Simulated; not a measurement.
Method: DFT PBE, scalar-relativistic, plane waves, PAW. Each cell gets a short relaxation within its symmetry: 420 eV, a coarse mesh through Γ, smearing of 0.15 eV, at most 16 steps to 0.08 eV/Å and 0.8 GPa. No spin polarisation. Energies are free energies per atom, good to about 0.1 eV/atom between metallic cells, end volumes are rough, and groups of ends are read at 0.1 Å.

Two unrelaxed guesses for Ga2Ge2Se3:

A.

Space group C2/m (No. 12). a = 8.957 Å, b = 5.204 Å, c = 8.301 Å, α = 90.00°, β = 121.42°, γ = 90.00°
```csv
atom,site,symmetry,x,y,z
Ga,2d,2/m,0.5000,0.0000,0.5000
Ga,2b,2/m,0.0000,0.5000,0.0000
Ge,4e,-1,0.7500,0.7500,0.0000
Se,4f,-1,0.7500,0.7500,0.5000
Se,2c,2/m,0.0000,0.0000,0.5000
```

B.

Space group P-6m2 (No. 187). a = 4.678 Å, b = 4.678 Å, c = 8.337 Å, α = 90.00°, β = 90.00°, γ = 120.00°
| atom | site | symmetry | x | y | z |
| --- | --- | --- | --- | --- | --- |
| Ga | 2i | 3m. | 0.6667 | 0.3333 | 0.6901 |
| Ge | 1b | -6m2 | 0.0000 | 0.0000 | 0.5000 |
| Ge | 1f | -6m2 | 0.6667 | 0.3333 | 0.5000 |
| Se | 1e | -6m2 | 0.6667 | 0.3333 | 0.0000 |
| Se | 2g | 3m. | 0.0000 | 0.0000 | 0.7868 |

Problem. Compare their energies before and after the relaxation.

Solution. As given, A is lower by 2.19 eV/atom. Relaxed, B is lower by 0.23 eV/atom, so the order turns round. A goes from C2/m at 23.6 Å³/atom to C2/m at 21.8 Å³/atom and gains 0.57 eV/atom. B goes from P-6m2 at 22.6 Å³/atom to P-6m2 at 26.3 Å³/atom and gains 2.99 eV/atom. The closest pair in A goes from Ga–Ge, Ga–Se and Se–Se at 2.59 Å to Ga–Ge, Ga–Se and Ge–Se at 2.85 Å. The closest pair in B goes from Ga–Ge at 1.58 Å to Ga–Se at 2.52 Å. At the end: counting Ge or Se atoms around Ga (for each partner element, those within 1.25 times its shortest distance or 1.15 times the sum of covalent radii, where it is the nearest in units of that sum or under 1.3; a plus sign parts groups by distance over the sum of covalent radii; a slash parts the counts of unlike sites), A has Ga 10/8+2 and B has Ga 5. B holds Ge–Ge nets (shortest 2.60 Å); in A the shortest Ge–Ge distance is 2.98 Å. The lowest end among all the guesses of this search lies 0.22 eV/atom under the better of the two.

Timing: of two of the runs behind this (PBE cell relaxation; inputs of 7 atoms), the shorter needed 74 s of wall time and the longer 1.7 min, on one thread of Intel Xeon at 2.7 GHz. Launch command: `dft run input.yaml --threads 1 --pin off --max-ram 2560MiB --backend cpu --events-out ev --progress --plain --runs-dir out`. The hosts were shared, and the program was a development build.
